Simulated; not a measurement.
**Structures of B3W: which is lowest?**

Plane-wave DFT with scalar-relativistic PAW potentials, cutoff 420 eV, Γ-centred meshes chosen by cell and gap, Gaussian smearing with energies taken to zero width. Every cell was relaxed (cell and atoms) in a run of its own, within the symmetry of its start. Functional: PBE.

Relaxed structures (starts from databases or built by putting these elements on another compound's sites):
A. P4mm, 4 atoms in the computed cell, a = 2.921 Å, c = 3.931 Å; sites (symmetry × multiplicity) B 2mm. × 2 + 4mm × 1, W 4mm × 1; start: built
B. I4/mmm, 4 atoms in the computed cell, a = 3.076 Å, c = 7.371 Å; sites (symmetry × multiplicity) B -4m2 × 4 + 4/mmm × 2, W 4/mmm × 2; start: built
C. P6/mmm, 4 atoms in the computed cell, a = 3.722 Å, c = 2.871 Å; sites (symmetry × multiplicity) B mmm × 3, W 6/mmm × 1; start: built
D. P1, 8 atoms in the computed cell, a = 4.114 Å, b = 4.198 Å, c = 4.429 Å, α = 107.6°, β = 103.8°, γ = 90.5°; sites (symmetry × multiplicity) B 1 × 1 + 1 × 1 + 1 × 1 + 1 × 1 + 1 × 1 + 1 × 1, W 1 × 1 + 1 × 1; start: built

Problem. Rank them by energy. Could pressure change the order?

Solution.
```tsv
structure	group	E − E(lowest) (meV/atom)	V (Å³/atom)	gap on mesh (eV)
D	P1	0.0	8.82	0.00
A	P4mm	18.5	8.39	0.00
C	P6/mmm	196	8.61	0.00
B	I4/mmm	479	8.72	0.00
```

D is lowest, 19 meV/atom under A. A is denser by 0.43 Å³/atom, so pressure favours it: ΔE/ΔV, with ΔE in eV and 1 eV/Å³ = 160.2 GPa, gives about 7 GPa for equal enthalpy if both cells were rigid, a rough figure since the two compress differently. Other structures may lie lower than all of these, and vibrations aren't counted.

Spin-orbit coupling is left out, which matters for the bands of heavy elements.

Run times: 6 timed runs behind this (PBE cell relaxation; inputs of 4 to 8 atoms) needed 6.4 s to 5.9 min of wall time each (median 37 s), on one thread of Arm Neoverse V2 or Intel Xeon 6975P-C (Granite Rapids). Launch command: `dft run input.yaml --threads 1 --pin off --max-ram 2560MiB --backend cpu --events-out ev --progress --plain --runs-dir out`. The hosts were shared, so the times are rough. The program was a development build.
